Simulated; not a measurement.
**Structure relaxation of SrLi3**

Computed with DFT PBE, scalar-relativistic, plane waves, PAW. Cutoff 420 eV, Γ-centred k mesh, Gaussian smearing, no spin polarisation in the final step.

SrLi3 was placed on the AlF3 structure type (R-3c, No. 167), with Sr in place of Al, Li in place of F, at a guessed volume.

```xyz
8
Lattice="2.9570 1.7073 4.9764 -2.9570 1.7073 4.9764 0.0000 -3.4145 4.9764" Properties=species:S:1:pos:R:3 pbc="T T T"
Li   -0.4288   -1.7073    6.2205
Li    1.6929    0.4823    6.2205
Li   -1.2641    1.2250    6.2205
Li    0.4288    1.7073    8.7086
Li   -1.6929   -0.4823    8.7086
Li    1.2641   -1.2250    8.7086
Sr    0.0000    0.0000    7.4646
Sr    0.0000    0.0000    0.0000
```

Cell and atoms relax at zero pressure; the relaxation can't lower the symmetry of the start. After a coarse first stage the cell is made exact in the group found at 0.06 Å.

The zero of energy is the elements' standard structures at the same level; no fitted shifts are applied.

(1) Which crystal results?

(2) What are its volume, energy, density and gap?

Results:

(1) It keeps R-3c (No. 167), but not the shape of the type it started on. Conventional cell: a = 8.147 Å, c = 12.267 Å. Around Li lie 4 Li at 3.10–3.16 Å, 4 Sr at 3.44–3.55 Å and 4 Li at 3.86 Å; Sr is coordinated by 12 Li at 3.44–3.55 Å.

```
Li Sr
1.0
     4.07357    2.35188    4.08894
    -4.07357    2.35188    4.08894
     0.00000   -4.70375    4.08894
Li Sr
6 2
Direct
  0.96947 0.53053 0.75000
  0.75000 0.96947 0.53053
  0.53053 0.75000 0.96947
  0.03053 0.46947 0.25000
  0.25000 0.03053 0.46947
  0.46947 0.25000 0.03053
  0.50000 0.50000 0.50000
  0.00000 0.00000 0.00000
```

(2) The volume per atom is 29.38 Å³. The density is 1.53 g/cm³. The energy over the elements is 0.07 eV/atom and the gap on the 6×6×6 mesh is 0 eV (a metal).

The final run used a 6×6×6 mesh on its 8-atom cell and 0.10 eV smearing. For metals, differences of a few meV/atom aren't resolved. A structure relaxed within its symmetry needn't be a true minimum.

Cost: 3 runs of about 3 core-minutes in all, on Intel Xeon Platinum 8375C (Ice Lake) (shared hosts).